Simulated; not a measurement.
Zone-centre phonons of CdPbO$_{2}$: input and output

The calculation used an electronic-structure code, DFT PBEsol, scalar-relativistic, plane waves, PAW.

It can be run as:
```bash
dft run input.yaml --threads 1 --pin off --backend cpu --events-out ev --progress --plain --runs-dir out  # memory cap (--max-ram) not shown
```

Input (bare energies are in eV):
```yaml
crystal:
  lattice:
    - [3.5082336037, 0.0, 0.0]
    - [0.0, 3.5082336037, 0.0]
    - [0.0, 0.0, 4.9486580405]
  atoms:
    - { symbol: Cd, position: [0.0, 0.0, 0.0] }
    - { symbol: Pb, position: [0.5, 0.5, 0.5] }
    - { symbol: O, position: [0.5, 0.5, 0.0] }
    - { symbol: O, position: [0.0, 0.0, 0.5] }
basis:
  ecutwfc: 420
kpoints:
  mp_grid: { grid: [12, 12, 8] }
hamiltonian:
  xc: pbesol
scf:
  occupations: { method: fermi_dirac, width: 0.15 }
output:
  eigenvalues: true
phonons:
  method: dfpt
  eigenvectors: true
```

The end of the output:
```
--- Phonons (Γ-DFPT): 8 representative perturbations + reference, on 245 of 1152 k-points (Σ response iterations 25) ---
  k mesh reduced under 8 symmetry operations, with k and −k counted as one. Each operation leaves every solved displacement unchanged or reverses it
  ASR residual: 1.830e-4 → 0.000e0 eV/Å²; symmetrization residual: 7.915e-6 eV/Å²
  ASR residual per site (eV/Å²): 1.11e-4 1.48e-5 1.83e-4 9.46e-5
  Γ frequencies (cm⁻¹): 0.00 0.00 0.00 65.09 65.09 81.08 86.84 86.84 116.53 126.60 126.60 145.19
  non-analytic LO–TO correction: not included (Born effective charges unavailable; polar crystals: no LO–TO splitting at Γ)
```

The cell was built by swapping an element in a database structure (itself possibly hypothetical) and relaxing; it need not be the stable form of this composition. In a metal, frequencies and elastic constants depend on the k mesh and the smearing, soft modes and shear constants most. Spin–orbit coupling is left out, which matters for heavy elements. A semilocal functional can close a gap that the real compound has.

Cost: the PBEsol phonon run behind this took 2.8 min on one thread (processor not recorded). The program was a development build.
